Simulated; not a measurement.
# ZnGeAs2: short molecular dynamics of a 4-atom cell, part 2 of 2

How do the atoms of ZnGeAs2 (ordering on zincblende) move when started on their sites? Runs: r2SCAN, 30 steps of 1 fs under a Langevin thermostat and barostat at 2200 K; r2SCAN, 30 steps of 3 fs under a Langevin thermostat and barostat at 2200 K. The cell is a 1×1×1 supercell of the structure relaxed with r2SCAN.

Plane waves.

**6. Run 2: r2SCAN**

The input, input.yaml:

```yaml
crystal:
  lattice:
    - [2.0113925591, 1.1612780354, 6.5032812309]
    - [-2.0113925591, 1.1612780354, 6.5032812309]
    - [0.0, -2.3225560709, 6.5032812309]
  atoms:
    - { symbol: Zn, position: [1.0083023604, 0.0083023604, 0.0083023604] }
    - { symbol: Ge, position: [0.4928724512, 0.4928724512, 0.4928724512] }
    - { symbol: As, position: [0.3707354397, 0.3707354397, 0.3707354397] }
    - { symbol: As, position: [0.8780897488, 0.8780897488, 0.8780897488] }
kpoints:
  mp_grid: { grid: [4, 4, 4] }
hamiltonian:
  xc: r2scan
scf:
  occupations: { method: fermi_dirac, width: 0.19 }
md:
  ensemble: npt_langevin
  temperature: 2200
  timestep: 3.0
  n_steps: 30
  initial_velocities: maxwell_boltzmann
  seed: 7038
```

Run with:

```bash
$ dft run input.yaml --threads 4 --pin off --max-ram 3686MiB --backend cpu --events-out ev --progress --plain --runs-dir out
```

Output (excerpt; [...] marks lines left out):

```text
Warning: md: disabling space-group detection — thermal motion breaks the input geometry's symmetry, so no spatial operation reduces the k-mesh or symmetrises the density; time reversal is kept, so that k and −k are solved as one point where they differ and the mesh holds both, and exact [...]
Warning: RAYON_NUM_THREADS=4 ignored (pool sized by the plan → 4); use --threads N
[...]
band count auto-derived: 35 (N_el = 56.0; filled up to band 28; 34 by the electrons, moments and atoms)
[...]
Pseudopotentials: kind: paw
Pseudopotential: Zn, paw, valence charge 12, recommended cutoff 500 eV (meta_gga), Zn.paw
Pseudopotential: Ge, paw, valence charge 14, recommended cutoff 500 eV (meta_gga), Ge.paw
Pseudopotential: As, paw, valence charge 15, recommended cutoff 500 eV (meta_gga), As.paw
Functional definition: r2SCAN
[...]
Crystal: 4 atoms, lattice volume = 91.142 Å³
Basis set: ecut = 500 eV (smoothed over ±3.0 %; plane waves to 520.2 eV, density to 2080.8 eV), 2467 PW (Γ), FFT grids on a1−a3, a2−a3, a3, exchange–correlation on 120×120×216 points (64 copies of the dense FFT grid, shifted against one another)
Bands: 35, of which v1, the nominal top of the filled ones, is band 28 counted from 1 (27 counted from 0)
Symmetry: 1 space group operations
k-points: 36 of 64 (time reversal used)
[...]
SCF iter   1: F=—  HF=-17358.316424 eV  |F-HF|=—  |Δ(HF+E_count)|=         —  Δρ=9.87e-3  dr2=4.78e-2  dr2_τ=7.83e-3  ethr=1.77e-3  ⟨swp⟩=6.1  Hψ=5461  notcnv=0
[...]
md step     0: t =     0.00 fs  T =  1650.0 K  F+E_penalty+E_count = -17358.32022673 eV  E_kin = 0.853116 eV  conserved = -17358.32258034 eV  P_inst = 1.3967 GPa  V = 91.1416 Å³  selection 1  (9 SCF iters)
[...]
md step     1: t =     3.00 fs  T =  1265.5 K  F+E_penalty+E_count = -17358.30954799 eV  E_kin = 0.654311 eV  conserved = -17358.32157359 eV  P_inst = 1.2712 GPa  V = 91.1577 Å³  selection 1  (8 SCF iters)
[...]
SCF iter   5: F=—  HF=-17358.288343 eV  |F-HF|=—  |Δ(HF+E_count)|=   4.03e-6  Δρ=2.48e-5  dr2=1.71e-6  dr2_τ=6.82e-9  ethr=3.11e-8  ⟨swp⟩=2.0  Hψ=1640  notcnv=0
```

**7. The output, continued: npt_langevin at 2200 K**

The log, continued (excerpt; [...] marks lines left out):

```text
SCF iter   6: F=—  HF=-17358.288345 eV  |F-HF|=—  |Δ(HF+E_count)|=   1.77e-6  Δρ=1.54e-5  dr2=1.31e-7  dr2_τ=1.11e-9  ethr=3.06e-9  ⟨swp⟩=2.0  Hψ=1656  notcnv=0
[...]
md step     2: t =     6.00 fs  T =  1023.6 K  F+E_penalty+E_count = -17358.28834511 eV  E_kin = 0.529242 eV  conserved = -17358.32123279 eV  P_inst = 1.2595 GPa  V = 91.1737 Å³  selection 1  (8 SCF iters)
[...]
md step     9: t =    27.00 fs  T =  1317.4 K  F+E_penalty+E_count = -17358.11292806 eV  E_kin = 0.681159 eV  conserved = -17358.32117141 eV  P_inst = 2.3940 GPa  V = 90.9943 Å³  selection 1  (6 SCF iters)
[...]
md step    16: t =    48.00 fs  T =   617.7 K  F+E_penalty+E_count = -17357.89815321 eV  E_kin = 0.319377 eV  conserved = -17358.32018043 eV  P_inst = 2.8297 GPa  V = 90.8155 Å³  selection 1  (7 SCF iters)
[...]
Fermi energy:    7.963119 eV
[...]
--- Forces (eV/Å), atoms counted from 1 ---
  atom   1  Zn    -0.11845508    -0.65217724     0.09294676
  atom   2  Ge     1.69431752     0.49302314     1.08564039
  atom   3  As     0.14210347     0.59796455    -1.42230684
  atom   4  As    -1.71796498    -0.43881180     0.24371367
[...]
--- Stress (GPa, compression-positive) ---
       -0.212656       1.212738      -1.919087
        1.212738       1.410653      -0.267648
       -1.919087      -0.267648       3.859596
  P = ⅓ Tr σ = 1.6859 GPa (16.859 kbar)
--- MD trajectory: 30 steps, t = 0.0 → 90.0 fs ---
  final state: T = 721.4 K   F+E_penalty+E_count = -17357.96043527 eV   E_kin = 0.372967 eV
  conserved energy: peak-to-peak 2.505e-3 eV (6.263e-4 eV/atom) over 90.0 fs
  cell: V = 91.7863 Å³ at the end; means of 31 rows, the approach among them: V = 91.1583 Å³, P_inst = 2.2873 GPa
  mean static stress (GPa): xx 0.1583  yy 2.9619  zz 1.9809  yz 0.6870  xz -1.2572  xy 1.7873
  the result is of one more SCF, on plane waves selected at the last cell: its energy does not rank with the rows'
```

It took 6.2 min on 4 threads of Arm Neoverse N1, shared host; peak memory 0.88 GiB.

**8. The trajectory**

The trajectory, every 3 steps (energies from step 0); msd is the mean square displacement from the start, the centre of mass held:

| time (fs) | T (K) | potential energy change (meV/atom) | conserved energy change (meV/atom) | volume (Å³/atom) | pressure (GPa) | msd Zn (Å²) | msd As (Å²) | msd Ge (Å²) |
| --- | --- | --- | --- | --- | --- | --- | --- | --- |
| 0.0 | 1650 | 0.0 | 0.00 | 22.79 | 1.4 | 0.000 | 0.000 | 0.000 |
| 9.0 | 937 | 15.1 | 0.39 | 22.79 | 1.4 | 0.001 | 0.005 | 0.001 |
| 18.0 | 693 | 35.2 | 0.49 | 22.81 | 1.6 | 0.003 | 0.014 | 0.002 |
| 27.0 | 1317 | 51.8 | 0.35 | 22.75 | 2.4 | 0.006 | 0.022 | 0.003 |
| 36.0 | 855 | 77.1 | 0.52 | 22.70 | 2.6 | 0.016 | 0.029 | 0.007 |
| 45.0 | 879 | 100.7 | 0.54 | 22.71 | 2.9 | 0.031 | 0.033 | 0.008 |
| 54.0 | 676 | 108.6 | 0.60 | 22.74 | 2.8 | 0.038 | 0.033 | 0.009 |
| 63.0 | 906 | 94.1 | 0.58 | 22.79 | 2.5 | 0.038 | 0.028 | 0.010 |
| 72.0 | 1030 | 83.9 | 0.30 | 22.86 | 2.4 | 0.033 | 0.023 | 0.010 |
| 81.0 | 1245 | 91.8 | 0.37 | 22.88 | 2.7 | 0.025 | 0.020 | 0.018 |
| 90.0 | 721 | 89.9 | 0.48 | 22.95 | 2.1 | 0.016 | 0.015 | 0.026 |

time (fs), T (K) and a bar:
```
      0.0       1650 ##############################
      3.0       1265 #####################
      9.0        937 #############
     12.0        407 
     15.0        576 ####
     21.0        738 ########
     24.0       1105 #################
     27.0       1317 ######################
     30.0       1374 #######################
     36.0        855 ###########
     39.0        788 #########
     42.0        890 ############
     48.0        618 #####
     51.0        768 #########
     54.0        676 ######
     60.0        945 #############
     63.0        906 ############
     66.0       1187 ###################
     69.0       1144 ##################
     75.0       1118 #################
     78.0       1144 ##################
     81.0       1245 ####################
     87.0        852 ###########
     90.0        721 ########
```

**9. Frames from the trajectory**

Extended XYZ, with forces in eV/Å:

```xyz
4
Lattice="2.012 1.161 6.504 -2.012 1.161 6.504 0.000 -2.323 6.504" Properties=species:S:1:pos:R:3:forces:R:3 pbc="T T T" time_fs=12.0 T=407 dE=0.0884
Zn    1.979    1.129    6.687   -0.043    0.272   -0.239
Ge   -0.034    0.006    9.609    0.955    0.013    0.347
As   -0.039    0.003    7.257    0.099   -0.273   -0.303
As    0.111   -0.012   17.112   -1.011   -0.012    0.195
4
Lattice="2.011 1.161 6.503 -2.011 1.161 6.503 0.000 -2.322 6.503" Properties=species:S:1:pos:R:3:forces:R:3 pbc="T T T" time_fs=24.0 T=1105 dE=0.1905
Zn    1.932    1.136    6.686   -0.043    0.128   -0.232
Ge   -0.059    0.007    9.641    1.420   -0.038   -0.035
As   -0.088   -0.009    7.290    0.153   -0.133   -0.404
As    0.158   -0.041   17.097   -1.530    0.043    0.670
4
Lattice="2.009 1.160 6.496 -2.009 1.160 6.496 0.000 -2.320 6.496" Properties=species:S:1:pos:R:3:forces:R:3 pbc="T T T" time_fs=33.0 T=1211 dE=0.2701
Zn    1.895    1.151    6.636    0.186   -0.193    0.012
Ge   -0.072    0.017    9.665    1.289   -0.683   -0.037
As   -0.087   -0.037    7.341   -0.082    0.184   -0.823
As    0.159   -0.108   17.086   -1.393    0.692    0.848
4
Lattice="2.009 1.160 6.496 -2.009 1.160 6.496 0.000 -2.320 6.496" Properties=species:S:1:pos:R:3:forces:R:3 pbc="T T T" time_fs=45.0 T=879 dE=0.4027
Zn    1.875    1.190    6.597    0.334   -0.521    0.241
Ge   -0.088   -0.004    9.700    1.104   -1.266   -0.080
As   -0.059   -0.055    7.393   -0.260    0.489   -1.123
As    0.142   -0.187   17.099   -1.179    1.298    0.962
4
Lattice="2.010 1.161 6.500 -2.010 1.161 6.500 0.000 -2.321 6.500" Properties=species:S:1:pos:R:3:forces:R:3 pbc="T T T" time_fs=57.0 T=987 dE=0.4249
Zn    1.876    1.195    6.609    0.273   -0.864    0.193
Ge   -0.114   -0.064    9.743    1.090   -1.363   -0.483
As   -0.061   -0.094    7.408   -0.223    0.816   -0.812
As    0.101   -0.247   17.115   -1.140    1.410    1.102
4
Lattice="2.012 1.162 6.506 -2.012 1.162 6.506 0.000 -2.324 6.506" Properties=species:S:1:pos:R:3:forces:R:3 pbc="T T T" time_fs=66.0 T=1187 dE=0.3560
Zn    1.871    1.162    6.636    0.312   -0.867    0.155
Ge   -0.143   -0.135    9.759    1.247   -0.831   -0.417
As   -0.059   -0.128    7.417   -0.289    0.804   -0.725
As    0.071   -0.269   17.144   -1.270    0.894    0.986
4
Lattice="2.014 1.163 6.511 -2.014 1.163 6.511 0.000 -2.325 6.511" Properties=species:S:1:pos:R:3:forces:R:3 pbc="T T T" time_fs=78.0 T=1144 dE=0.3584
Zn    1.903    1.121    6.691    0.245   -0.917    0.090
Ge   -0.179   -0.223    9.729    1.567    0.070    0.594
As   -0.049   -0.171    7.450   -0.222    0.853   -1.298
As    0.072   -0.276   17.200   -1.589   -0.006    0.614
4
Lattice="2.016 1.164 6.519 -2.016 1.164 6.519 0.000 -2.328 6.519" Properties=species:S:1:pos:R:3:forces:R:3 pbc="T T T" time_fs=90.0 T=721 dE=0.3598
Zn    1.993    1.065    6.746   -0.118   -0.652    0.093
Ge   -0.191   -0.279    9.726    1.694    0.493    1.086
As   -0.050   -0.190    7.464    0.142    0.598   -1.422
As    0.080   -0.273   17.271   -1.718   -0.439    0.244
```

**10. Outcome**

The summary covers parts 1 to 2. Changes of volume or cell count from the first structure of part 1.

| quantity | value |
| --- | --- |
| run 1: length | 30 steps of 1 fs |
| run 1: temperature, first and last step | 1650 and 596 K |
| run 1: temperature, second half | mean 995 K, from 596 to 1679 K |
| run 1: potential energy, second half | +163 meV/atom from this run's first step |
| run 1: largest change of the conserved energy | 0.08 meV/atom |
| run 1: volume, first and last step | 22.79 and 23.11 Å³/atom |
| run 1: mean square displacement, second half | Ge 0.045, Zn 0.025, As 0.014 Å² |
| run 2: length | 30 steps of 3 fs |
| run 2: temperature, first and last step | 1650 and 721 K |
| run 2: temperature, second half | mean 950 K, from 618 to 1245 K |
| run 2: potential energy, second half | +95 meV/atom from this run's first step |
| run 2: largest change of the conserved energy | 0.63 meV/atom |
| run 2: volume, first and last step | 22.79 and 22.95 Å³/atom |
| run 2: mean square displacement, second half | Zn 0.031, As 0.025, Ge 0.013 Å² |

In words: Run 1: Against a set 2200 K the second half averages 995 K, going from 1679 to 596 K over that half; 163 meV/atom has gone into potential energy, and a thermostat that acts over some 100 fs has not made it up in 30 fs. The conserved energy strays from its start by at most 0.08 meV/atom, under 0.1 % of the mean kinetic energy, which is good for a step of 1 fs. The farthest move is 0.26 Å, against a mean nearest distance of 2.4 Å at the start: no atom has changed site so far. The volume changes by +1.4 % from first to last step, and is still moving at the end, so it is no equilibrium value. Run 2: Against a set 2200 K the second half averages 950 K with a spread of 184 K (in equilibrium 4 atoms would scatter by about 898 K, over a far longer run); 95 meV/atom has gone into potential energy, and a thermostat that acts over some 100 fs has not made it up in 90 fs. The conserved energy strays from its start by at most 0.63 meV/atom, 0.5 % of the mean kinetic energy, which is good for a step of 3 fs. No atom gets farther than 0.23 Å from its start, with the drift of the whole removed, against a typical distance of 2.4 Å between sites at the start. The volume changes by +0.7 % from first to last step, and is still moving at the end, so it is no equilibrium value. 90 fs on 4 atoms is far too short and small for converged averages.
